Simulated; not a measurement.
Method: DFT PBE, scalar-relativistic, plane waves, PAW. All cells share a 420 eV cutoff and Γ-centred k meshes spaced about 0.3 Å⁻¹ or finer (0.25 for metals, 2π included). No spin polarisation.

These are static total energies at zero pressure.

Compare these two cells of Sb2Te4O, each relaxed at this level.

A. Space group I4/mmm (No. 139), tetragonal, a = 4.613 Å, c = 20.407 Å. Sb is surrounded by 2 O at 2.31 Å and 4 Te at 3.15 Å; Te on a site of symmetry -4m2 is surrounded by 4 Te at 3.26 Å and 4 Te at 3.75 Å; Te on a site of symmetry 4mm is surrounded by 4 Sb at 3.15 Å and 4 Te at 3.75 Å; O has 4 Sb at 2.31 Å.

B. Space group C2/m (No. 12), monoclinic, a = 6.580 Å, b = 6.423 Å, c = 9.608 Å, β = 108.4°. Around Sb lie 1 Te at 2.92 Å, 1 Te at 3.12 Å and 4 Te at 3.30–3.35 Å; Te on a site of symmetry -1 has 2 O at 2.30 Å, 4 Te at 3.21–3.29 Å and 2 Sb at 3.30 Å; around Te on a site of symmetry m lie 1 Sb at 2.92 Å, 1 Sb at 3.12 Å, 2 Sb at 3.35 Å and 1 O at 3.45 Å; O is surrounded by 4 Te at 2.30 Å and 2 Te at 3.45 Å.

Question: Which would you expect to be lower, and how large is the difference?

Answer: A is lower, by 42 meV/atom. A has space group I4/mmm (No. 139), 31.0 Å³/atom and no gap on its mesh; B has space group C2/m (No. 12), 27.5 Å³/atom and no gap. Both come from trial cells of a structure search, whose lowest cell (C2/m, 37.3 Å³/atom) lies 122 meV/atom below the lower of the two.

No dispersion correction is applied, so the spacing and binding between layers, chains or molecules are poorly described (I4/mmm), and this can change margins and order among such cells. These runs have no spin–orbit coupling, which can matter for Sb and Te. Cells relaxed within their symmetry can be saddle points. Some candidate types were left out of the draw beforehand, so a known form may be missing.

Timing: 3 of the runs behind this (PBE cell relaxation; inputs of 7 atoms) took 72 s to 5.3 min of wall time each, on one thread of Intel Xeon 6975P-C (Granite Rapids). Launch command: `dft run input.yaml --threads 1 --pin off --max-ram 2560MiB --backend cpu --events-out ev --progress --plain --runs-dir out`. The hosts were shared, so the times are rough. The program was a development build.
